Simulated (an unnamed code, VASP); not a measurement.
Two plane-wave programs on BeTe

```
CELL_PARAMETERS angstrom
3.94167 0.00000 0.00000
0.00000 5.57436 0.00000
0.00000 0.00000 3.92053
ATOMIC_POSITIONS crystal
Be 0.00000 0.99964 0.00000
Be 0.50000 0.49964 0.50000
Te 0.00000 0.25036 0.50000
Te 0.50000 0.75036 0.00000
```

The cell comes from a database or a generator and needn't be the stable form of this composition.

Alike in both runs: functional LDA; k mesh 8 × 6 × 8; occupations gaussian, width 0.02 eV; no spin polarisation.

The unnamed code relaxed the structure, and its values are those at the end. VASP's run is a single point on that final structure, the one shown.

|  | VASP | unnamed code |
| --- | --- | --- |
| version | VASP 6.6.1 | unnamed code |
| potentials or method | VASP PAW LDA potentials, release 64 (Be, Te) | scalar-relativistic, plane waves, PAW |
| plane-wave cutoff (eV) | 520 | 420 |
| valence electrons in the cell | 16 | 36 |

VASP gave:

```
gap on the k mesh at the Fermi level (eV) : 1.75
least direct gap on the mesh (eV)         : 1.77
pressure (GPa)                            : -0.1
```

Problem. Estimate the unnamed code's values.

Solution. gap on the k mesh at the Fermi level (eV): 1.77; least direct gap on the mesh (eV): 1.79; pressure (GPa): -0.3.

The two sets of potentials don't hold the same shells in valence.

Caveats: spin-orbit coupling is left out, which moves the levels of the heavy elements. A hybrid or GW would open this gap; LDA tends to underestimate it. A k mesh can miss the band edges.

Run times:

|  | unnamed code | VASP |
| --- | --- | --- |
| wall time | 19 s | not given |
| run on | 4 threads | 1 core |
| processor | Intel Xeon at 2.7 GHz | AMD EPYC 7R13 (Zen 3) |
| launch command | `dft run input.yaml --threads 4 --pin off --max-ram 8192MiB --backend cpu --events-out ev --progress --plain --runs-dir out` | `mpirun -np 1 vasp_std > vasp.out` |

Each time is that of a single run on a shared host, so it is rough. The unnamed code's time covers its whole relaxation, of 4 steps. The unnamed code was a development build. These times show the scale of the cost.
